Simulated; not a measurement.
# LiTiO2 (element-swapped structure): how the settings move a single-point run

Aim: see which settings change the result for LiTiO2 (element-swapped structure), by how much, and at what cost.

Method: reference: DFT r2SCAN+U, plane waves, PAW, scalar-relativistic, collinear spin.

## 1. The starting structure

The structure is trigonal, space group R-3m (No. 166). The conventional cell has a = 2.851 Å, b = 2.851 Å, c = 15.048 Å, α = 90.00°, β = 90.00°, γ = 120.00°. Li (site symmetry -3m) has 6 O at 2.35 Å as nearest neighbours. Ti (site symmetry -3m) has 6 O at 1.84 Å as nearest neighbours. Around O (site symmetry 3m) lie 3 Ti at 1.84 Å and 3 Li at 2.35 Å.

As a file:

```xyz
8
Lattice="0.7698 -1.2646 -2.4364 4.5095 4.2255 -2.4364 5.2793 0.0000 0.0000" Properties=species:S:1:pos:R:3 pbc="T T T"
Li    0.0000    0.0000    0.0000
Li    5.2793    1.4805   -2.4364
Ti    2.6397    0.7402   -1.2182
Ti    7.9190    2.2207   -3.6546
O     3.1742    2.3706   -1.8955
O     3.9440   -0.3745   -1.8955
O     6.6146    3.3354   -2.9773
O     7.3844    0.5903   -2.9773
```

## 2. Reference

input.yaml reads:

```yaml
crystal:
  lattice:
    - [0.7697967, -1.2645975, -2.43642475]
    - [4.5095111, 4.22552371, -2.43642475]
    - [5.2793078, 0.0, 0.0]
  atoms:
    - { symbol: Li, position: [0.0, 0.0, 0.0] }
    - { symbol: Li, position: [0.5, 0.5, 0.5] }
    - { symbol: Ti, position: [0.25, 0.25, 0.25], spin: -0.6 }
    - { symbol: Ti, position: [0.75, 0.75, 0.75], spin: 0.6 }
    - { symbol: O, position: [0.167, 0.611, 0.055] }
    - { symbol: O, position: [0.667, 0.111, 0.555] }
    - { symbol: O, position: [0.333, 0.889, 0.445] }
    - { symbol: O, position: [0.833, 0.389, 0.945] }
kpoints:
  mp_grid: { grid: [7, 7, 7], shift: [0, 0, 0] }
magnetization:
  spin_polarized: true
scf:
  occupations: { method: fermi_dirac }
hamiltonian:
  pseudopotentials: { kind: paw }
  xc: r2scan
  hubbard:
    projectors: all-electron-ortho-atomic
    sites:
      - { species: Ti, l: d, u_eff: 4.64 }
      - { species: O, l: p, u_eff: 3.58 }
basis:
  ecutwfc: 500
output:
  forces: true
  stress: true
  eigenvalues: true
  write_density: true
  write_potential: true
  elf: true
  volumetric_format: npy
```

Started as:

```sh
$ dft run input.yaml --threads 1 --pin off --max-ram 2560MiB --backend cpu --events-out ev --progress --plain --runs-dir out
```

The log of the run, shortened:

```text
Warning: crystal.lattice misses the space group found at crystal.symmetry.tolerance 1.0e-5 in a digit that the deck types, which is why this is a warning: making the lattice exact moves one of its numbers by a whole unit of that number's last typed decimal, or more. The operation that it [...]
Warning: RAYON_NUM_THREADS=1 ignored (pool sized by the plan → 1); use --threads N
Li: projections on atomic orbitals take those of the free atom 1s2 2s1, of charge +0.00 (hamiltonian.pseudopotentials.projection_atoms); the dataset's partial waves leave at most 8.9e-11 of an orbital's norm unspanned inside its sphere
Ti: projections on atomic orbitals take those of the free atom [Ne] 3s2 3p6 3d2 4s2, of charge +0.00 (hamiltonian.pseudopotentials.projection_atoms); the dataset's partial waves leave at most 4.1e-7 of an orbital's norm unspanned inside its sphere
O: projections on atomic orbitals take those of the free atom [He] 2s2 2p4, of charge +0.00 (hamiltonian.pseudopotentials.projection_atoms); the dataset's partial waves leave at most 1.9e-8 of an orbital's norm unspanned inside its sphere
[...]
Pseudopotentials: kind: paw
Pseudopotential: Li, paw, valence charge 3, recommended cutoff 500 eV (meta_gga), Li.paw
Pseudopotential: Ti, paw, valence charge 12, recommended cutoff 500 eV (meta_gga), Ti.paw
Pseudopotential: O, paw, valence charge 6, recommended cutoff 500 eV (meta_gga), O.paw
Functional definition: r2SCAN
[...]
Crystal: 8 atoms, lattice volume = 70.617 Å³
[...]
spin=Collinear: Resta preconditioning applied to the charge; magnetization (m = ρ↑ − ρ↓) channel mixes plain (no charge-response kernel on spin).
SCF iter   2: F=-7687.946888 eV  HF=-7687.946888 eV  |F-HF|=2.91e-9  |Δ(HF+E_count)|=   7.26e-9  Δρ=7.91e-7 (↑7.91e-7 ↓7.91e-7)  dr2=3.60e-9  dr2_τ=3.00e-11  dr2_m=4.96e-11  M=0.000 μB ∫|m|=1.952 μB  ethr=1.07e-11  ⟨swp⟩=1.0  Hψ=56376  notcnv=0
[...]
this state was not tested for a lower state beside it, because the mixer in use, unlike msr1, does not test its closes by its own steps (another_mixer; see scf.mixing.algorithm and scf.lower_state_search)
SCF converged after 23 iterations
Magnetization: 0.0000 μB (27.0000 up, 27.0000 down)
Absolute magnetization: 1.9426 μB (∫|ρ↑−ρ↓|, with the PAW one-centre terms)
Spin contamination: 0.9705 ħ² per cell (⟨S²⟩ above its minimum at these occupations)
[...]
Free energy (F): -7687.946888 eV
[...]
E sigma→0 (E₀):  -7687.946888 eV
Entropy (-TS):   -0.000001 eV (-0.000 meV/atom)
Fermi energy:    13.560294 eV
[...]
--- Forces (eV/Å), atoms counted from 1 ---
  atom   1  Li    -0.00000000     0.00000000    -0.00000000
  atom   2  Li     0.00000000    -0.00000000     0.00000000
  atom   3  Ti     0.00000000     0.00000000    -0.00000000
  atom   4  Ti     0.00000000     0.00000000     0.00000000
  atom   5  O      8.48232871     2.13464928     1.57205144
  atom   6  O      8.48232871     2.13464928     1.57205144
  atom   7  O     -8.48232871    -2.13464928    -1.57205144
  atom   8  O     -8.48232871    -2.13464928    -1.57205144
[...]
--- Stress (GPa, compression-positive) ---
       49.451573     -15.701186      -8.205057
      -15.701188      93.935813      -1.183039
       -8.205056      -1.183038      99.235901
  P = ⅓ Tr σ = 80.8744 GPa (808.744 kbar)
--- Band table (eV; the first three rows and the last of 200) ---
[...]
Occupation matrices written to <dir>
```

Run time: 9.2 min. Hardware: 1 thread of AMD EPYC 7R43 (Zen 3), shared host; peak memory 2.2 GiB.

## 3. Variant: n_extra_bands 1

input.yaml: that of step 2 with these lines changed.

```diff
@@ -20,2 +20,3 @@
   occupations: { method: fermi_dirac }
+  n_extra_bands: 1
 hamiltonian:
@@ -34,5 +35 @@
   eigenvalues: true
-  write_density: true
-  write_potential: true
-  elf: true
-  volumetric_format: npy
```

Started as:

```sh
$ dft run input.yaml --threads 1 --pin off --max-ram 2560MiB --backend cpu --events-out ev --progress --plain --runs-dir out
```

The log of the run, shortened:

```text
Warning: crystal.lattice misses the space group found at crystal.symmetry.tolerance 1.0e-5 in a digit that the deck types, which is why this is a warning: making the lattice exact moves one of its numbers by a whole unit of that number's last typed decimal, or more. The operation that it [...]
Warning: RAYON_NUM_THREADS=1 ignored (pool sized by the plan → 1); use --threads N
Li: projections on atomic orbitals take those of the free atom 1s2 2s1, of charge +0.00 (hamiltonian.pseudopotentials.projection_atoms); the dataset's partial waves leave at most 8.9e-11 of an orbital's norm unspanned inside its sphere
Ti: projections on atomic orbitals take those of the free atom [Ne] 3s2 3p6 3d2 4s2, of charge +0.00 (hamiltonian.pseudopotentials.projection_atoms); the dataset's partial waves leave at most 4.1e-7 of an orbital's norm unspanned inside its sphere
[...]
SCF converged after 24 iterations
Magnetization: 0.0000 μB (27.0000 up, 27.0000 down)
Absolute magnetization: 1.9426 μB (∫|ρ↑−ρ↓|, with the PAW one-centre terms)
Spin contamination: 0.9705 ħ² per cell (⟨S²⟩ above its minimum at these occupations)
[...]
Free energy (F): -7687.946888 eV
[...]
E sigma→0 (E₀):  -7687.946888 eV
Entropy (-TS):   -0.000001 eV (-0.000 meV/atom)
Fermi energy:    13.563643 eV
[...]
--- Forces (eV/Å), atoms counted from 1 ---
  atom   1  Li     0.00000000     0.00000000     0.00000000
  atom   2  Li    -0.00000000    -0.00000000    -0.00000000
  atom   3  Ti     0.00000000     0.00000000     0.00000000
  atom   4  Ti     0.00000000     0.00000000     0.00000000
  atom   5  O      8.48229206     2.13459028     1.57207049
  atom   6  O      8.48229206     2.13459028     1.57207049
  atom   7  O     -8.48229206    -2.13459028    -1.57207049
  atom   8  O     -8.48229206    -2.13459028    -1.57207049
[...]
--- Stress (GPa, compression-positive) ---
       49.451032     -15.701338      -8.205049
      -15.701368      93.934819      -1.182745
       -8.205033      -1.182735      99.235434
  P = ⅓ Tr σ = 80.8738 GPa (808.738 kbar)
--- Band table (eV; the first three rows and the last of 200) ---
[... band rows left out ...]
[...]
Occupation matrices written to <dir>
```

It took 3.4 min on 1 thread of AMD EPYC 7R43 (Zen 3), shared host; peak memory 1.2 GiB.

With the changed band count the energy agrees within 0.5 meV/atom.

## 4. Changing settings: mp_grid.shift [0.5, 0.5, 0.5]

input.yaml: that of step 2 with these lines changed.

```diff
@@ -15,3 +15,3 @@
 kpoints:
-  mp_grid: { grid: [7, 7, 7], shift: [0, 0, 0] }
+  mp_grid: { grid: [7, 7, 7], shift: [0.5, 0.5, 0.5] }
 magnetization:
@@ -34,5 +34 @@
   eigenvalues: true
-  write_density: true
-  write_potential: true
-  elf: true
-  volumetric_format: npy
```

Started as:

```sh
$ dft run input.yaml --threads 1 --pin off --max-ram 2560MiB --backend cpu --events-out ev --progress --plain --runs-dir out
```

The log of the run, shortened:

```text
Warning: crystal.lattice misses the space group found at crystal.symmetry.tolerance 1.0e-5 in a digit that the deck types, which is why this is a warning: making the lattice exact moves one of its numbers by a whole unit of that number's last typed decimal, or more. The operation that it [...]
Warning: crystal.symmetry: narrowed to the stabiliser of the k-point mesh — unitary ops 4 → 2, anti-unitary 4 → 2; excluded 4 operations that carry a point of the 7×7×7 mesh (shift [0.5, 0.5, 0.5]) off the mesh (the run samples exactly the mesh kpoints.mp_grid names, as under [...]
Warning: RAYON_NUM_THREADS=1 ignored (pool sized by the plan → 1); use --threads N
Li: projections on atomic orbitals take those of the free atom 1s2 2s1, of charge +0.00 (hamiltonian.pseudopotentials.projection_atoms); the dataset's partial waves leave at most 8.9e-11 of an orbital's norm unspanned inside its sphere
Ti: projections on atomic orbitals take those of the free atom [Ne] 3s2 3p6 3d2 4s2, of charge +0.00 (hamiltonian.pseudopotentials.projection_atoms); the dataset's partial waves leave at most 4.1e-7 of an orbital's norm unspanned inside its sphere
[...]
SCF converged after 23 iterations
Magnetization: 0.0000 μB (27.0000 up, 27.0000 down)
Absolute magnetization: 1.9426 μB (∫|ρ↑−ρ↓|, with the PAW one-centre terms)
Spin contamination: 0.9705 ħ² per cell (⟨S²⟩ above its minimum at these occupations)
[...]
Free energy (F): -7687.946890 eV
[...]
E sigma→0 (E₀):  -7687.946890 eV
Entropy (-TS):   -0.000001 eV (-0.000 meV/atom)
Fermi energy:    13.566081 eV
[...]
--- Forces (eV/Å), atoms counted from 1 ---
  atom   1  Li     0.00000000     0.00000000    -0.00000000
  atom   2  Li    -0.00000000    -0.00000000     0.00000000
  atom   3  Ti     0.00000000     0.00000000     0.00000000
  atom   4  Ti     0.00000000     0.00000000     0.00000000
  atom   5  O      8.48233174     2.13468060     1.57199469
  atom   6  O      8.48233174     2.13468060     1.57199469
  atom   7  O     -8.48233174    -2.13468060    -1.57199469
  atom   8  O     -8.48233174    -2.13468060    -1.57199469
[...]
--- Stress (GPa, compression-positive) ---
       49.451702     -15.701043      -8.205068
      -15.701072      93.936648      -1.183602
       -8.205120      -1.183596      99.235339
  P = ⅓ Tr σ = 80.8746 GPa (808.746 kbar)
--- Band table (eV; the first three rows and the last of 344) ---
[...]
Occupation matrices written to <dir>
```

It took 4.4 min on 1 thread of AMD EPYC 7R43 (Zen 3), shared host; peak memory 1.6 GiB.

Changing the k-point mesh leaves the energy as it was (0.0 meV/atom).

## 5. Variant: occupations.method methfessel_paxton, occupations.width 0.15, dr2_threshold 1.0e-09

input.yaml: that of step 2 with these lines changed.

```diff
@@ -19,3 +19,4 @@
 scf:
-  occupations: { method: fermi_dirac }
+  occupations: { method: methfessel_paxton, width: 0.15 }
+  convergence: { dr2_threshold: 1.0e-09 }
 hamiltonian:
@@ -34,5 +35 @@
   eigenvalues: true
-  write_density: true
-  write_potential: true
-  elf: true
-  volumetric_format: npy
```

Started as:

```sh
$ dft run input.yaml --threads 1 --pin off --max-ram 2560MiB --backend cpu --events-out ev --progress --plain --runs-dir out
```

The log of the run, shortened:

```text
Warning: crystal.lattice misses the space group found at crystal.symmetry.tolerance 1.0e-5 in a digit that the deck types, which is why this is a warning: making the lattice exact moves one of its numbers by a whole unit of that number's last typed decimal, or more. The operation that it [...]
Warning: output.stress: scf.convergence.dr2_threshold = 1e-9 eV is looser than the 8e-10 eV advised for a printed stress (1e-10 eV for each atom of the cell: 8). What an SCF threshold leaves in a stress goes as its square root, and in the free energy as the threshold itself, and one [...]
Warning: RAYON_NUM_THREADS=1 ignored (pool sized by the plan → 1); use --threads N
Li: projections on atomic orbitals take those of the free atom 1s2 2s1, of charge +0.00 (hamiltonian.pseudopotentials.projection_atoms); the dataset's partial waves leave at most 8.9e-11 of an orbital's norm unspanned inside its sphere
Ti: projections on atomic orbitals take those of the free atom [Ne] 3s2 3p6 3d2 4s2, of charge +0.00 (hamiltonian.pseudopotentials.projection_atoms); the dataset's partial waves leave at most 4.1e-7 of an orbital's norm unspanned inside its sphere
[...]
Magnetization: 0.0000 μB (27.0000 up, 27.0000 down)
Absolute magnetization: 1.9426 μB (∫|ρ↑−ρ↓|, with the PAW one-centre terms)
Spin contamination: 0.9705 ħ² per cell (⟨S²⟩ above its minimum at these occupations)
[...]
Free energy (F): -7687.946888 eV
[...]
E sigma→0 (E₀):  -7687.946888 eV
Fermi energy:    13.578068 eV
Step filling:    the computed levels leave a gap of 2.6417 eV = 17.6 smearing widths at the electron count; against every level under it full and every level over it empty, smearing changes F+E_penalty+E_count by +1.56e-34 meV and its σ→0 estimate by -5.95e-33 meV
[...]
--- Forces (eV/Å), atoms counted from 1 ---
  atom   1  Li    -0.00000000     0.00000000    -0.00000000
  atom   2  Li     0.00000000    -0.00000000     0.00000000
  atom   3  Ti     0.00000000     0.00000000     0.00000000
  atom   4  Ti     0.00000000     0.00000000    -0.00000000
  atom   5  O      8.48231292     2.13475693     1.57199058
  atom   6  O      8.48231292     2.13475693     1.57199058
  atom   7  O     -8.48231292    -2.13475693    -1.57199058
  atom   8  O     -8.48231292    -2.13475693    -1.57199058
[...]
--- Stress (GPa, compression-positive) ---
       49.450844     -15.700770      -8.205163
      -15.700751      93.936557      -1.183847
       -8.205172      -1.183853      99.235208
  P = ⅓ Tr σ = 80.8742 GPa (808.742 kbar)
--- Band table (eV; the first three rows and the last of 200) ---
[...]
Occupation matrices written to <dir>
```

It took 11 min on 1 thread of AMD EPYC 7R43 (Zen 3), shared host; peak memory 2.2 GiB.

Changing the smearing and convergence setting leaves the energy as it was (0.0 meV/atom).

## 6. Changed: symmetry.detect false, chi_scale 0.3

input.yaml: that of step 2 with these lines changed.

```diff
@@ -14,2 +14,3 @@
     - { symbol: O, position: [0.833, 0.389, 0.945] }
+  symmetry: { detect: false }
 kpoints:
@@ -20,2 +21,3 @@
   occupations: { method: fermi_dirac }
+  initial_density: { chi_scale: 0.3 }
 hamiltonian:
@@ -34,5 +36 @@
   eigenvalues: true
-  write_density: true
-  write_potential: true
-  elf: true
-  volumetric_format: npy
```

Started as:

```sh
$ dft run input.yaml --threads 1 --pin off --max-ram 2560MiB --backend cpu --events-out ev --progress --plain --runs-dir out
```

The log of the run, shortened:

```text
Warning: RAYON_NUM_THREADS=1 ignored (pool sized by the plan → 1); use --threads N
Li: projections on atomic orbitals take those of the free atom 1s2 2s1, of charge +0.00 (hamiltonian.pseudopotentials.projection_atoms); the dataset's partial waves leave at most 8.9e-11 of an orbital's norm unspanned inside its sphere
Ti: projections on atomic orbitals take those of the free atom [Ne] 3s2 3p6 3d2 4s2, of charge +0.00 (hamiltonian.pseudopotentials.projection_atoms); the dataset's partial waves leave at most 4.1e-7 of an orbital's norm unspanned inside its sphere
O: projections on atomic orbitals take those of the free atom [He] 2s2 2p4, of charge +0.00 (hamiltonian.pseudopotentials.projection_atoms); the dataset's partial waves leave at most 1.9e-8 of an orbital's norm unspanned inside its sphere
[...]
[... 3 set-up lines as earlier in the session ...]
[...]
WARN: the run takes no state from an SCF along what the orbitals of the run's state read of its open shells (or to have them read: on a GPU, or by another smearing), with the run's symmetry operations kept: the memory left no room for the minimisation of its SCF, so that no field was tried
[...]
SCF converged after 18 iterations
Magnetization: 0.0000 μB (27.0000 up, 27.0000 down)
Absolute magnetization: 1.9426 μB (∫|ρ↑−ρ↓|, with the PAW one-centre terms)
Spin contamination: 0.9705 ħ² per cell (⟨S²⟩ above its minimum at these occupations)
[...]
Free energy (F): -7687.946888 eV
[...]
E sigma→0 (E₀):  -7687.946887 eV
Entropy (-TS):   -0.000001 eV (-0.000 meV/atom)
Fermi energy:    13.560094 eV
[...]
--- Forces (eV/Å), atoms counted from 1 ---
  atom   1  Li     0.00000075    -0.00000021     0.00000071
  atom   2  Li    -0.00000076     0.00000021    -0.00000070
  atom   3  Ti     0.00000003     0.00000006    -0.00000000
  atom   4  Ti    -0.00000001    -0.00000004     0.00000000
  atom   5  O      8.48269410     2.13389358     1.57248755
  atom   6  O      8.48268904     2.13389507     1.57249530
  atom   7  O     -8.48269410    -2.13389351    -1.57248757
  atom   8  O     -8.48268906    -2.13389513    -1.57249524
[...]
--- Stress (GPa, compression-positive) ---
       49.454680     -15.705582      -8.204469
      -15.705774      93.928533      -1.176704
       -8.204447      -1.176650      99.239529
  P = ⅓ Tr σ = 80.8742 GPa (808.742 kbar)
--- Band table (eV; the first three rows and the last of 344) ---
[...]
Occupation matrices written to <dir>
```

It took 11 min on 1 thread of AMD EPYC 7R43 (Zen 3), shared host; peak memory 1.4 GiB.

With the changed use of symmetry and start the energy agrees within 0.5 meV/atom.

## 7. All runs together

| run | ending | energy change | pressure (GPa) | abs. moment (μB) | force (eV/Å) | cycles | time |
| --- | --- | --- | --- | --- | --- | --- | --- |
| reference | converged | 0 | 80.9 | 1.94 | 8.89 | 23 | 9.2 min |
| 1: n_extra_bands 1 | converged | 0.0 meV/atom | 80.9 | 1.94 | 8.89 | 24 | 3.4 min |
| 2: mp_grid.shift [0.5, 0.5, 0.5] | converged | 0.0 meV/atom | 80.9 | 1.94 | 8.89 | 23 | 4.4 min |
| 3: occupations.method methfessel_paxton, occupations.width 0.15, dr2_threshold 1.0e-09 | converged | 0.0 meV/atom (σ→0) | 80.9 | 1.94 | 8.89 | 31 | 11 min |
| 4: symmetry.detect false, chi_scale 0.3 | converged | 0.0 meV/atom | 80.9 | 1.94 | 8.89 | 18 | 11 min |

Times don't compare one to one where runs were asked for different outputs or read a saved state (see the inputs); cycles may leave out searches for a lower state.

Residual by cycle in the longest SCF loop of each run; runs are numbered as in the table. The quantity is the density residual dr2, in eV.

| cycle | reference | run 1 | run 2 | run 3 | run 4 |
| --- | --- | --- | --- | --- | --- |
| 1 | 5.82 | 5.82 | 5.83 | 5.78 | 200 |
| 4 | 0.359 | 0.353 | 0.359 | 0.38 | 0.242 |
| 6 | 0.0441 | 0.0411 | 0.0445 | 0.0517 | 0.0166 |
| 9 | 0.00657 | 0.00623 | 0.00638 | 0.009 | 0.0031 |
| 12 | 3.5e-4 | 3.3e-4 | 3.3e-4 | 0.00562 | 7.4e-5 |
| 15 | 3.5e-6 | 1.0e-5 | 4.5e-6 | 0.0034 | 1.7e-6 |
| 17 | 1.4e-6 | 6.9e-6 | 2.3e-6 | 2.1e-4 | 1.5e-7 |
| 20 | 4.3e-7 | 1.1e-6 | 5.2e-7 | 1.1e-5 | - |
| 23 | 5.8e-9 | 2.4e-8 | 5.4e-9 | 5.0e-6 | - |
| 26 | - | - | - | 1.8e-6 | - |
| 28 | - | - | - | 7.0e-8 | - |
| 31 | - | - | - | 1.4e-10 | - |

What this shows: Of the converged runs whose energies compare with the reference's, none moves it noticeably. Of the variants the dearest is «occupations.method methfessel_paxton, occupations.width 0.15, dr2_threshold 1.0e-09» (11 min), the cheapest «n_extra_bands 1» (3.4 min), on a shared host. The structure is not at rest: the sound run finds 81 GPa, so these are no properties of the relaxed crystal. 

Caveats on the reference run: its magnetic state comes from one start and may not be the lowest; the structure is made up and not relaxed.
